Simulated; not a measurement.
All numbers below come from DFT PBE, scalar-relativistic, plane waves, PAW. All cells share a 420 eV cutoff and Γ-centred k meshes spaced at most about 0.3 Å⁻¹ (about 0.25 or finer for metals, 2π included). No spin polarisation.

Temperature and zero-point effects are left out.

Two forms of Rb₂Ge₅ were relaxed alike.

A. Space group R-3m (No. 166), trigonal, a = 5.956 Å, c = 19.962 Å. Rb is surrounded by 3 Ge at 3.44 Å, 6 Ge at 3.77 Å, 3 Rb at 3.99 Å and 3 Ge at 4.09 Å; Ge on a site of symmetry 2/m has 2 Ge at 2.73 Å, 4 Ge at 2.98 Å and 4 Rb at 3.77 Å; Ge on a site of symmetry 3m is surrounded by 1 Ge at 2.41 Å, 3 Ge at 2.73 Å, 3 Rb at 3.44 Å and 3 Rb at 4.09 Å.

B. Space group P6/mmm (No. 191), hexagonal, a = 5.954 Å, c = 6.272 Å. Rb has 3 Rb at 3.44 Å and 9 Ge at 3.44–3.58 Å; Ge on a site of symmetry mmm has 6 Ge at 2.98 Å and 4 Rb at 3.58 Å; Ge on a site of symmetry 6/mmm is surrounded by 8 Ge at 2.98–3.14 Å; Ge on a second site of symmetry 6/mmm is surrounded by 2 Ge at 3.14 Å and 6 Rb at 3.44 Å.

Task: Which is lower in energy, and by how much?

Result: A is lower, by 0.35 eV/atom. A has space group R-3m (No. 166), 29.2 Å³/atom and no gap on its mesh; B has space group P6/mmm (No. 191), 27.5 Å³/atom and no gap. Counting Ge atoms around Rb (those within 1.25 times the shortest such distance or 1.15 times the sum of covalent radii, 1.27 where that leaves under three; a plus sign parts nearer from farther groups), A has Rb 3+9 and B has Rb 9. A holds Ge–Ge pairs (shortest 2.41 Å); in B the shortest Ge–Ge distance is 2.98 Å. The lower one is the more open, so pressure narrows the difference. Even the lower one lies +0.10 eV/atom against the reference forms of the elements (uncorrected), so neither is stable at this level. Both come from invented guesses.

Cells relaxed within their symmetry can be saddle points.
